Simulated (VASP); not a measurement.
# SnO: energy and pressure at two fixed cells, by functional and dispersion

SnO, P1 (no. 1), 4 atoms in the cell.

The cell is changed on purpose: last atom moved by 0.05 Å along a1+a2+a3.

| Functional | Dispersion | Energy of the cell in POSCAR.step1 less that of the cell in POSCAR.step2 (eV/atom) | Pressure on the cell in POSCAR.step2 (GPa) | Gap of the cell in POSCAR.step2 on the mesh (eV) |
|---|---|---|---|---|
| PBE, VDW_SR = 0.76 | MBD-FI | 0.0104 | -1.9 | 1.62 |
| PBE, VDW_SR = 0.83 | MBD-FI | 0.0075 | -1.1 | 1.62 |
| PBE, VDW_SR = 0.95 | MBD-FI | 0.0047 | -0.3 | 1.62 |
| PBE, VDW_SR = 1.1 | MBD-FI | 0.0032 | 0.1 | 1.62 |
| PBE, VDW_SR = 1.0 | D3 | 0.0055 | -0.5 | 1.62 |
| PBE, VDW_SR = 1.217 | D3 | 0.0041 | -0.2 | 1.62 |
| PBE, VDW_SR = 1.4 | D3 | 0.0036 | 0.0 | 1.62 |
| r2SCAN+rVV10, BPARAM = 6.3 | in the functional | 0.0201 | -4.5 | 1.82 |
| r2SCAN+rVV10, BPARAM = 9.0 | in the functional | 0.0172 | -3.7 | 1.86 |
| r2SCAN+rVV10, BPARAM = 11.95 | in the functional | 0.0156 | -3.2 | 1.88 |
| r2SCAN+rVV10, BPARAM = 15.7 | in the functional | 0.0146 | -2.9 | 1.89 |
| r2SCAN+rVV10, BPARAM = 20.0 | in the functional | 0.0139 | -2.8 | 1.90 |

Limits: Spin-orbit coupling is left out, and with elements this heavy it changes the gap.

## Input of the first row

INCAR:
```
ALGO = Normal ; EDIFF = 1E-7
ENCUT = 520 ; GGA = PE
GGA_COMPAT = False ; ISIF = 2
ISMEAR = 0 ; IVDW = 263
KPAR = 4 ; LASPH = True
LCHARG = False ; LREAL = False
LVDWEXPANSION = True ; LWAVE = False
NBANDS = 28 ; NELM = 150
PREC = Accurate ; SIGMA = 0.02
VDW_SR = 0.76
```

KPOINTS:
```
k-points
0
Gamma
  6 4 5
```

POSCAR.step1:
```
SnO
1.0
    3.3882250317      0.0000000000      0.0000000000
    0.0000000000      5.7302869014      0.0000000000
    0.0000000000      0.0000000000      4.2637744019
Sn O
2 2
Direct
    0.5000000000      0.7680910000      0.0131440000
    0.0000000000      0.2319090000      0.5131440000
    0.5000000000      0.1087500000      0.2368570000
    0.0063873800      0.8976373800      0.7432443800
```

POSCAR.step2:
```
SnO
1.0
    3.3550050000      0.0000000000      0.0000000000
    0.0000000000      5.6741040000      0.0000000000
    0.0000000000      0.0000000000      4.2219700000
Sn O
2 2
Direct
    0.5000000000      0.7680910000      0.0131440000
    0.0000000000      0.2319090000      0.5131440000
    0.5000000000      0.1087500000      0.2368570000
    0.0063873800      0.8976373800      0.7432443800
```

Commands (each step's output is kept before the next begins):
```
cat potpaw_PBE.64/Sn_d/POTCAR potpaw_PBE.64/O/POTCAR > POTCAR
cp POSCAR.step1 POSCAR
mpirun -np 4 vasp_std > vasp.out
rm WAVECAR CHG
cp POSCAR.step2 POSCAR
mpirun -np 4 vasp_std > vasp.out
```

Changes of the last row against the first:
```
(all steps)
- GGA = PE
- IVDW = 263
- VDW_SR = 0.76
- LVDWEXPANSION = True
+ METAGGA = R2SCAN
+ LUSE_VDW = True
+ BPARAM = 20.0
+ LMIXTAU = True
```

VASP 6.6.1 took 165 s on 4 cores (AMD EPYC 7R13 (Zen 3)), a shared host.
